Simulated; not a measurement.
Level of theory: DFT PBE, scalar-relativistic, plane waves, PAW. All cells share a 420 eV cutoff and Γ-centred k meshes spaced at most about 0.3 Å⁻¹ (about 0.25 or finer for metals, 2π included). No spin polarisation in the final relaxations.

Temperature and zero-point effects are left out. All come from trial cells, and lower structures may exist.

**Question.** These unrelaxed guesses for Mg₃ZrN are each relaxed within their symmetry. Order them by the energy at which they end, lowest first.
A.

```
Mg Zr N
1.0
     4.08699    0.00000    0.00000
    -2.04350    3.53944    0.00000
     0.00000    0.00000    4.90521
Mg Zr N
3 1 1
Direct
  0.66667 0.33333 0.24892
  0.66667 0.33333 0.75108
  0.00000 0.00000 0.00000
  0.00000 0.00000 0.50000
  0.33333 0.66667 0.00000
```

B.

```
Mg Zr N
1.0
     4.24618    0.00000    0.00000
     0.00000    4.24618    0.00000
     0.00000    0.00000    4.24618
Mg Zr N
3 1 1
Cartesian
  0.0000 2.1231 2.1231
  2.1231 2.1231 0.0000
  2.1231 0.0000 2.1231
  0.0000 0.0000 0.0000
  2.1231 2.1231 2.1231
```

C.

```
Mg Zr N
1.0
     3.45947    0.00000    0.00000
    -1.72973    2.99599    0.00000
     0.00000    0.00000    8.99709
Mg Zr N
3 1 1
Direct
  0.33333 0.66667 0.38649
  0.66667 0.33333 0.38649
  0.00000 0.00000 0.38706
  0.00000 0.00000 0.04054
  0.00000 0.00000 0.79971
```

D.

```
Mg Zr N
1.0
     3.38757    0.00000    0.00000
     0.00000    3.38757    0.00000
     0.00000    0.00000    6.70213
Mg Zr N
3 1 1
Direct
  0.00000 0.00000 0.00000
  0.50000 0.50000 0.21674
  0.50000 0.50000 0.78326
  0.50000 0.50000 0.50000
  0.00000 0.00000 0.50000
```

**Answer.** D (ends in P4/mmm, 0 meV/atom), A (ends in P-6m2, 0.36 eV/atom), B (ends in Pm-3m, antiperovskite type, 0.45 eV/atom), C (ends in P6mm, 0.62 eV/atom).

A magnetic state wasn't ruled out in cells without spin, among them P-6m2. Cells relaxed within their symmetry can be saddle points. Some types were kept out of the candidates beforehand, so the set may lack a known form.

Time and hardware: 4 of the runs behind this (PBE cell relaxation; inputs of 5 atoms) needed 12 s to 1.8 min of wall time each, on one thread of Arm Neoverse V1. Launch command: `dft run input.yaml --threads 1 --pin off --max-ram 2560MiB --backend cpu --events-out ev --progress --plain --runs-dir out`. The hosts were shared, so the times are rough. The program was a development build.
